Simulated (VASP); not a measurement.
Wanted: the native input for a VASP 6.6.1 run.

```yaml
Task: single point
Functional: PBEsol
Potentials_or_basis: VASP PAW PBE potentials, release 64 (Ag, I)
Cutoff: 520 eV
k_mesh: 7 × 7 × 7
Occupations: fermi-dirac, width 0.0627 eV
Spin: no spin polarisation
Dipole_correction: no
Further_INCAR_settings: ALGO = Normal; EDIFF = 1e-06; NBANDS = 16
```

The structure of AgI lies in POSCAR:

```
AgI
1.0
    0.0000000000      2.7705503510      2.7705503510
    2.7705503510      0.0000000000      2.7705503510
    2.7705503510      2.7705503510      0.0000000000
Ag I
1 1
Direct
    0.5000000000      0.5000000000      0.5000000000
    0.0000000000      0.0000000000      0.0000000000
```

The cell was built by a generator and needn't be a form met in nature.

These files were run (other wordings do the same):

INCAR

```
PREC = Accurate ; ENCUT = 520
EDIFF = 1E-6 ; ISMEAR = -1
SIGMA = 0.0627 ; LREAL = F
LASPH = T ; NELM = 80
ALGO = Normal ; ISIF = 2
LWAVE = F ; LCHARG = F
GGA = PS ; NBANDS = 16
```

KPOINTS

```
regular mesh
0
Gamma
  7 7 7
```

Potentials or basis: VASP PAW PBE potentials, release 64 (Ag, I).

The run is started by

```bash
$ cat potpaw_PBE.64/Ag/POTCAR potpaw_PBE.64/I/POTCAR > POTCAR
$ mpirun -np 1 vasp_std > vasp.out
```

Results of the run:

The pressure is 19.9 GPa and the band gap on the k mesh is none (metal or under the smearing width).

Caveat: so large a pressure means that the cell lies far from this level's equilibrium, or that cutoff or potentials fall short; the potentials were made for another functional, which shifts forces and pressure.

Wall time 14 s on 1 thread of Intel(R) Xeon(R) Platinum 8488C (Sapphire Rapids), on a shared host, peak memory 0.17 GiB.
